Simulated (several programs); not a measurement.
# CrSe2 (2H monolayer) from semi-empirical methods to plane-wave DFT

A free-standing 2H monolayer of CrSe2, relaxed with r2SCAN in the unnamed code, was computed with several methods. In-plane lattice: a = 3.208 Å, b = 3.208 Å, γ = 120.0°; thickness between the outer nuclei 3.10 Å. Cr has 6 Se at 2.42 Å; Se has 3 Cr at 2.42 Å. Simulation only: spin-unpolarised, and no claim that this is the phase found in nature.

```
Cr Se
1.0
     3.20813    0.00000    0.00000
    -1.60407    2.77832    0.00000
     0.00000    0.00000   30.46027
Cr Se
1 2
Direct
  0.33333 0.66667 0.29547
  0.66667 0.33333 0.34641
  0.66667 0.33333 0.24453
```
Periodic in the plane only; c spans the vacuum.

Gaps and times are for a single point on this cell. Times are rough, from shared hosts (AMD EPYC 7R13 Processor; Arm Neoverse V2; NVIDIA H100 80GB HBM3), and each method has its own mesh and cell size. PM6 (MOPAC), PM7 (MOPAC), GFN1-xTB (tblite), GFN2-xTB (tblite) treat a cluster of cells at its zone centre, which samples few k points: where these miss a band edge, the gap comes out too large for that reason alone. Gaps from k meshes are read at a limited set of points (mesh, symmetry points, PBE's band edges), so each method's own least gap may be somewhat smaller. xTB and the PM methods were fitted mostly to molecules, and can miss a solid's gap by electronvolts. Minimal bases can be far off for gaps. Times of the plane-wave ladder aren't listed, since it ran on unlike processors and cards. The open d shell was run without spin, which may not be the ground state of these methods, hybrids least of all. GLLB-SC's gap includes the derivative discontinuity. d marks a direct gap, i an indirect one (no mark: not told apart), a dash a value that wasn't computed or didn't pass its checks.

```
                              method              kind  gap (eV)  atoms computed  processor time
                   GFN1-xTB (tblite)     tight binding      0.29         cluster               –
                         PM6 (MOPAC)    semi-empirical      4.88         cluster               –
                         PM7 (MOPAC)    semi-empirical      3.83         cluster               –
                   GFN2-xTB (tblite)     tight binding      0.25         cluster               –
light PBE (260 eV and a coarse mesh)  light plane-wave    0.77 d               3           3.5 s
              PBE/single zeta (GPAW)       small basis    0.56 i               3               –
                                 LDA         semilocal    0.75 d               3               –
                                 PBE         semilocal    0.75 d               3               –
                             PBE+SOC         semilocal    0.70 d               3               –
                              r2SCAN         semilocal    0.78 d               3               –
                      GLLB-SC (GPAW)   model potential      0.95               3               –
                             r2SCAN0            hybrid    1.75 d               3               –
                                PBE0            hybrid    1.78 d               3               –
                               HSE06            hybrid    1.12 d               3               –
                        Hartree-Fock    exact exchange    7.34 i               3               –
                           HSE06+SOC            hybrid    0.98 d               3               –
```

Only the rows marked +SOC include spin-orbit coupling.
